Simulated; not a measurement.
# CuPt: zone-centre modes

These are results of DFT PBE, scalar-relativistic, plane waves, PAW, not measurements. Cutoff 420 eV, 16×16×8 k-points (Γ-centred), Fermi-Dirac smearing of 0.15 eV. No spin polarisation. Phonons by linear response, acoustic sum rule imposed.

The cell, relaxed at this level:
```xyz
4
Lattice="2.7729 0.0000 0.0000 0.0000 2.7729 0.0000 0.0000 0.0000 7.2073" Properties=species:S:1:pos:R:3 pbc="T T T"
Cu    0.0000    1.3865    2.8064
Cu    1.3865    0.0000    4.4009
Pt    0.0000    1.3865    6.1844
Pt    1.3865    0.0000    1.0229
```

The structure comes from a generated guess, relaxed at this level; another structure or a mixture of phases may lie lower. In a metal, frequencies depend on the k mesh and the smearing, soft modes most. Spin–orbit coupling is left out, which matters for heavy elements.

Task: Is this structure stable against zone-centre distortions?

Result: Yes, at Γ: no optical mode is imaginary. Strains and other wave vectors aren't tested by this run.

Task: List the optical modes at Γ (i marks imaginary ones).

Result:
```json
{"frequency (cm⁻¹)": "85", "degeneracy": "2"}
{"frequency (cm⁻¹)": "116", "degeneracy": "2"}
{"frequency (cm⁻¹)": "139", "degeneracy": "1"}
{"frequency (cm⁻¹)": "170", "degeneracy": "1"}
{"frequency (cm⁻¹)": "182", "degeneracy": "2"}
{"frequency (cm⁻¹)": "228", "degeneracy": "1"}
```

The PBE phonon run behind this took 21 min of wall time on one thread of Arm Neoverse V1, with a peak memory of 2.2 GiB. Command: `dft run input.yaml --threads 1 --pin off --max-ram 3072MiB --backend cpu --events-out ev --progress --plain --runs-dir out`. The host was shared with other jobs. The program was a development build.
